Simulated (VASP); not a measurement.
# CdTe: deformation potentials

CdTe, F-43m (no. 216), 2 atoms in the cell. LDA, deformation potentials by finite strains; PAW potentials Te, Cd (LDA set).

Variation: hydrostatic, xx deformation; Step (strain; for the hydrostatic kind the relative change of volume): 0.01; Strains: hydrostatic, xx.

## Input

INCAR.step1:
```
PREC     = Accurate       # precision mode
ENCUT    = 360            # plane-wave cutoff, eV
EDIFF    = 1E-8           # SCF threshold, eV
LREAL    = F              # projectors in reciprocal space
LASPH    = T              # aspherical terms in the spheres
LWAVE    = F              # write WAVECAR
LCHARG   = F              # write CHGCAR
ALGO     = Normal         # electronic algorithm
NELM     = 100            # most SCF steps
ISMEAR   = 0              # smearing method
SIGMA    = 0.01           # smearing width, eV
EFERMI   = MIDGAP       
GGA      = CA             # functional
IBRION   = 2              # ionic algorithm
ISIF     = 3              # what is computed and relaxed
NSW      = 60             # ionic steps
EDIFFG   = -0.001         # ionic threshold
```

INCAR.step2, as INCAR.step1 but for:
```
- IBRION = 2
- ISIF = 3
- NSW = 60
- EDIFFG = -0.001
+ ISYM = 0
+ NBANDS = 17
```

INCAR.step3, as INCAR.step2 but for:
```
- ISYM = 0
+ ICORELEVEL = 1
```

INCAR.step5, as INCAR.step3 but for:
```
- ICORELEVEL = 1
- NBANDS = 17
+ IBRION = 2
+ ISIF = 2
+ NSW = 40
+ EDIFFG = -0.001
```

KPOINTS.step1:
```
k-points
0
Gamma
  8 8 8
```

KPOINTS.step2:
```
k-points
0
Gamma
  10 10 10
```

KPOINTS.step3:
```
k-points
0
Gamma
  6 6 6
```

KPOINTS_OPT:
```
Gamma, valence top, conduction bottom
3
Reciprocal
 0.0000000000  0.0000000000  0.0000000000 1
 0.0000000000  0.0000000000  0.0000000000 1
 0.0000000000  0.0000000000  0.0000000000 1
```

POSCAR.step1:
```
CdTe
1.0
    0.0000000000      3.2050000000      3.2050000000
    3.2050000000      0.0000000000      3.2050000000
    3.2050000000      3.2050000000      0.0000000000
Te Cd
1 1
Direct
    0.7500000000      0.7500000000      0.7500000000
    0.0000000000      0.0000000000      0.0000000000
```

POSCAR.step2:
```
Te Cd
 1.0000000000000000
    -0.0000000000000000    3.2025284481976892    3.2025284481976892
     3.2025284481976892    0.0000000000000000    3.2025284481976892
     3.2025284481976892    3.2025284481976892    0.0000000000000000
 Te  Cd
   1   1
Direct
  0.7500000000000000  0.7500000000000000  0.7500000000000000
  0.0000000000000000  0.0000000000000000 -0.0000000000000000
```

POSCAR.step3:
```
Te Cd
 1.0000000000000000
    -0.0000000000000000    3.1918711254428445    3.1918711254428445
     3.1918711254428445    0.0000000000000000    3.1918711254428445
     3.1918711254428445    3.1918711254428445    0.0000000000000000
 Te  Cd
   1   1
Direct
  0.7500000000000000  0.7500000000000000  0.7500000000000000
  0.0000000000000000  0.0000000000000000 -0.0000000000000000
```

POSCAR.step4:
```
Te Cd
 1.0000000000000000
    -0.0000000000000000    3.2132213546349058    3.2132213546349058
     3.2132213546349058    0.0000000000000000    3.2132213546349058
     3.2132213546349058    3.2132213546349058    0.0000000000000000
 Te  Cd
   1   1
Direct
  0.7499999999999999  0.7499999999999999  0.7500000000000001
  0.0000000000000000  0.0000000000000000 -0.0000000000000000
```

POSCAR.step5:
```
Te Cd
 1.0000000000000000
     0.0000000000000000    3.2025284481976892    3.2025284481976892
     3.1705031637157122    0.0000000000000000    3.2025284481976892
     3.1705031637157122    3.2025284481976892    0.0000000000000000
 Te  Cd
   1   1
Direct
  0.7500000000000000  0.7500000000000000  0.7500000000000000
  0.0000000000000000  0.0000000000000000  0.0000000000000000
```

POSCAR.step6:
```
Te Cd
   1.00000000000000
     0.0000000000000000    3.2025284481976892    3.2025284481976892
     3.1705031637157122    0.0000000000000000    3.2025284481976892
     3.1705031637157122    3.2025284481976892    0.0000000000000000
  Te              Cd
     1     1
Direct
     0.7500000000000000    0.7500000000000000    0.7500000000000000
     0.0000000000000000    0.0000000000000000    0.0000000000000000
```

POSCAR.step7:
```
Te Cd
 1.0000000000000000
     0.0000000000000000    3.2025284481976892    3.2025284481976892
     3.2345537326796663    0.0000000000000000    3.2025284481976892
     3.2345537326796663    3.2025284481976892    0.0000000000000000
 Te  Cd
   1   1
Direct
  0.7500000000000000  0.7500000000000000  0.7500000000000000
  0.0000000000000000  0.0000000000000000 -0.0000000000000000
```

POSCAR.step8:
```
Te Cd
   1.00000000000000
     0.0000000000000000    3.2025284481976892    3.2025284481976892
     3.2345537326796663    0.0000000000000000    3.2025284481976892
     3.2345537326796663    3.2025284481976892    0.0000000000000000
  Te              Cd
     1     1
Direct
     0.7500000000000000    0.7500000000000000    0.7500000000000000
     0.0000000000000000    0.0000000000000000    0.0000000000000000
```

Commands (each step's output is kept before the next begins):
```
cat potpaw_LDA.64/Te/POTCAR potpaw_LDA.64/Cd/POTCAR > POTCAR
cp INCAR.step1 INCAR
cp KPOINTS.step1 KPOINTS
cp POSCAR.step1 POSCAR
mpirun -np 2 vasp_std > vasp.out
cp CONTCAR POSCAR
cp INCAR.step2 INCAR
cp KPOINTS.step2 KPOINTS
cp POSCAR.step2 POSCAR
mpirun -np 2 vasp_std > vasp.out
cp INCAR.step3 INCAR
cp KPOINTS.step3 KPOINTS
cp POSCAR.step3 POSCAR
mpirun -np 2 vasp_std > vasp.out
cp POSCAR.step4 POSCAR
mpirun -np 2 vasp_std > vasp.out
cp INCAR.step5 INCAR
cp POSCAR.step5 POSCAR
mpirun -np 2 vasp_std > vasp.out
cp INCAR.step3 INCAR
cp POSCAR.step6 POSCAR
mpirun -np 2 vasp_std > vasp.out
cp INCAR.step5 INCAR
cp POSCAR.step7 POSCAR
mpirun -np 2 vasp_std > vasp.out
cp INCAR.step3 INCAR
cp POSCAR.step8 POSCAR
mpirun -np 2 vasp_std > vasp.out
```

## Result

- Gap deformation potential per relative change of volume (eV): -3.10
- The same for the direct gap at Gamma per relative change of volume (eV): -3.10
- Gap deformation potential per strain xx, mean over the states that are equal without strain (eV): -3.10
- The same for the direct gap at Gamma per strain xx, mean over the states that are equal without strain (eV): -3.10

Shift of the valence top, mean over its states that are equal at rest, against the deepest core levels (eV):

| k point | per relative change of volume | per strain xx |
|---|---|---|
| 0.000 0.000 0.000 | -1.51 | -1.51 |

Shift of the conduction bottom, mean over its states that are equal at rest, against the deepest core levels (eV):

| k point | per relative change of volume | per strain xx |
|---|---|---|
| 0.000 0.000 0.000 | -4.61 | -4.61 |

Limits: Runs without spin-orbit coupling miss its shifts and splittings of the bands, which are large with heavy elements; shifts of single edges take the deepest core levels as the reference, which a strain moves a little too.

VASP 6.6.1 took 227 s on 2 cores (Intel Xeon Platinum 8375C @ 2.90GHz (Ice Lake)), a shared host.
